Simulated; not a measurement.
## Mg3NiS4: stable or not

It was reached by relaxing an invented guess, and it needn't be the stable form of this composition.

The calculation used an electronic-structure code, DFT PBE, scalar-relativistic, plane waves, PAW. The final run on the 8-atom cell used 420 eV, a Γ-centred 10×10×4 mesh, 0.10 eV smearing and no spin polarisation.

```yaml
crystal:
  lattice:
    - [3.63701, 0.00000, 0.00000]
    - [0.00000, 3.63701, 0.00000]
    - [0.00000, 0.00000, 10.11530]
  atoms:
    - { symbol: Mg, position: [0.00000, 0.00000, 0.75805] }
    - { symbol: Mg, position: [0.00000, 0.00000, 0.24195] }
    - { symbol: Mg, position: [0.50000, 0.50000, 0.50000] }
    - { symbol: Ni, position: [0.50000, 0.50000, 0.00000] }
    - { symbol: S, position: [0.00000, 0.00000, 0.00000] }
    - { symbol: S, position: [0.50000, 0.50000, 0.23361] }
    - { symbol: S, position: [0.00000, 0.00000, 0.50000] }
    - { symbol: S, position: [0.50000, 0.50000, 0.76639] }
```

The zero of energy is the elements' standard structures at the same level; no fitted shifts are applied.

Question: These tests were run: energy against the elements; phonons on a 2×2×1 q mesh; elastic tensor. What do they show?

Answer:

```tsv
test	result
energy against the elements	−1.07 eV/atom
phonons on a 2×2×1 q mesh	imaginary modes down to 129i cm⁻¹
elastic tensor	least eigenvalue 46 GPa
```

It fails one test: phonons on a 2×2×1 q mesh. So it isn't even a local minimum.

No Hubbard U is applied to the 3d shell of Ni. The reference form of S is held partly by dispersion forces, which this level lacks. Trial moments died out on the coarse mesh, so the last step has no spin; another magnetic start might hold. The run for the phonons used a 10×10×4 k mesh and Fermi–Dirac smearing of 0.15 eV. The run for the elastic tensor used a 10×10×4 k mesh and Fermi–Dirac smearing of 0.15 eV.

Wall times with 8 atoms in the input, where recorded: PBE single point, 6.8 s; PBE cell relaxation (3 runs), 25 to 36 s each. They ran on one thread of AMD EPYC 9R45 (Zen 5). Launch command: `dft run input.yaml --threads 1 --pin off --max-ram 2560MiB --backend cpu --events-out ev --progress --plain --runs-dir out`. This isn't a like-for-like benchmark. The hosts were shared, and the program was a development build.
